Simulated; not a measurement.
input.yaml

```yaml
crystal:
  lattice:
    - [3.6930483991, 0.0, 0.0]
    - [-1.8465241995, 3.198273731, 0.0]
    - [0.0, 0.0, 5.7941061158]
  atoms:
    - { symbol: Lu, position: [0.3333333333, 0.6666666667, 0.25] }
    - { symbol: Lu, position: [0.6666666667, 0.3333333333, 0.75] }
hamiltonian:
  xc: rpbe
  pseudopotentials:
    kind: paw
    paw:
      Lu: "pseudopotentials/Lu.paw"
basis:
  ecutwfc: 420
  fft_grid_basis: typed
kpoints:
  mp_grid: { grid: [17, 17, 9], shift: [0, 0, 0] }
magnetization:
  spin_polarized: false
scf:
  occupations: { method: fermi_dirac, width: 0.1 }
output:
  stress: true
```

Terminal output

```
band count auto-derived: 31 (N_el = 50.0; filled up to band 25; 30 by the electrons, moments and atoms)
Engine: dft, x86_64-unknown-linux-gnu
Pseudopotentials: kind: paw
Pseudopotential: Lu, paw, valence charge 25, recommended cutoff 420 eV (normal) 
Functional definition: RPBE
  parameter kappa = 0.804
  parameter beta = 0.06672455060314922
  exchange = rpbe_x(kappa = kappa, mu = beta*pi^2/3)
  correlation = pbe_c(beta = beta)
Crystal: 2 atoms, lattice volume = 68.436 Å³
Basis set: ecut = 420 eV, 1351 PW (Γ)
Bands: 31, of which v1, the nominal top of the filled ones, is band 25 counted from 1 (24 counted from 0)
Symmetry: 24 space group operations
Space group: P63/mmc (ITA 194), of the structure as read, at distance tolerance 4.1e-5 Å
k-points: 165 of 2601
Non-local potential: Lu, projectors of the file, l = 0: 3, l = 1: 2, l = 2: 2, l = 3: 3
PAW form: soft (Blöchl's): semilocal exchange-correlation on the pseudo side does not see the compensation charge
PAW frozen core: Lu, regenerated for the run's functional, and the local potential with it (the file was generated under x = pbe(κ = 0.804, μ = 0.2195149727645171), c = pbe(β = 0.06672455060314922))
PAW one-centre angular grid: Lu, 590 points (default); XC on 64 Gauss nodes
Initial density: superposition of atomic densities (neutral atoms: chi_scale 0, normalization atom), corrected by the library's trained network
Initial wavefunctions: pseudopotential atomic-orbital guess
Functional: x = rpbe, c = pbe(β = 0.06672455060314922)
SCF iter   1: F=—  HF=-29489.448855 eV  |F-HF|=—  |Δ(HF+E_count)|=         —  Δρ=2.87e-3  dr2=4.25e-3  ethr=1.77e-3  ⟨swp⟩=5.3  Hψ=21675  notcnv=0
SCF iter   2: F=—  HF=-29489.446061 eV  |F-HF|=—  |Δ(HF+E_count)|=   2.79e-3  Δρ=2.12e-3  dr2=2.46e-3  ethr=8.50e-6  ⟨swp⟩=3.2  Hψ=15169  notcnv=0
SCF iter   3: F=—  HF=-29489.443092 eV  |F-HF|=—  |Δ(HF+E_count)|=   2.97e-3  Δρ=1.59e-3  dr2=1.56e-3  ethr=4.92e-6  ⟨swp⟩=3.3  Hψ=11442  notcnv=0
SCF iter   4: F=—  HF=-29489.443448 eV  |F-HF|=—  |Δ(HF+E_count)|=   3.56e-4  Δρ=9.29e-4  dr2=5.43e-4  ethr=3.13e-6  ⟨swp⟩=2.8  Hψ=11546  notcnv=0
SCF iter   5: F=—  HF=-29489.443624 eV  |F-HF|=—  |Δ(HF+E_count)|=   1.76e-4  Δρ=1.82e-4  dr2=1.82e-5  ethr=1.09e-6  ⟨swp⟩=2.4  Hψ=8668  notcnv=0
SCF iter   6: F=—  HF=-29489.443510 eV  |F-HF|=—  |Δ(HF+E_count)|=   1.14e-4  Δρ=8.12e-5  dr2=2.16e-6  ethr=3.64e-8  ⟨swp⟩=3.0  Hψ=12948  notcnv=0
SCF iter   7: F=—  HF=-29489.443467 eV  |F-HF|=—  |Δ(HF+E_count)|=   4.29e-5  Δρ=1.87e-5  dr2=1.78e-7  ethr=4.33e-9  ⟨swp⟩=4.0  Hψ=15048  notcnv=0
SCF iter   8: F=—  HF=-29489.443467 eV  |F-HF|=—  |Δ(HF+E_count)|=   1.19e-7  Δρ=3.61e-6  dr2=8.03e-9  ethr=2.00e-10  ⟨swp⟩=7.5  Hψ=30529  notcnv=0
SCF iter   9: F=-29489.443467 eV  HF=-29489.443467 eV  |F-HF|=3.39e-8  |Δ(HF+E_count)|=   1.79e-7  Δρ=1.11e-6  dr2=9.61e-10  ethr=1.61e-11  ⟨swp⟩=6.9  Hψ=26457  notcnv=0
SCF 1 converged in 9 iterations: F = -29489.443467 eV  dr2 = 9.61e-10
SCF converged after 9 iterations
Free energy (F): -29489.443467 eV
Harris-Foulkes:  -29489.443467 eV  (|F-HF|=3.39e-8)
Internal energy: -29489.317361 eV  (E = F + TS)
E sigma→0 (E₀):  -29489.380414 eV
Entropy (-TS):   -0.126106 eV (-63.053 meV/atom)
Fermi energy:    11.503479 eV
--- Per-component energies (eV) ---
  E_band       = -136.016825
  E_kinetic    = 828.154763
  E_local      = -14203.919173  (includes V_loc(G=0)·N_el)
  E_nonlocal   = 1151.133780
  E_hartree    = 5945.905878
  E_xc         = -433.593735
  E_vxc        = -511.414955  (∫ρ·V_xc dr)
  E_paw        = -14772.174460  (= ΣΔE_a)
  E_vpaw       = 708.216254  (= ΣTr[D̂ρ^β])
  E_aug_tail   = 0.000071  (compensation charges beyond the density's cutoff)
  E_ewald      = -8004.501171
  E_core_change = -0.323314  (= ΣΔE_core)
  E_smearing   = -0.126106  (= −TS)
  E_closure    = -0.000000  (closes the sum)
  Σ components = -29489.443467   (vs F -29489.443467, Δ=0.00e0)
--- Stress (GPa, compression-positive) ---
       -4.044397      -0.000000       0.000000
       -0.000000      -4.044397       0.000000
        0.000000       0.000000      -3.739029
  P = ⅓ Tr σ = -3.9426 GPa (-39.426 kbar)
```

The RPBE equation of state behind this (2 atoms in its input) took 46 s on one thread (processor not recorded). The program was a development build.
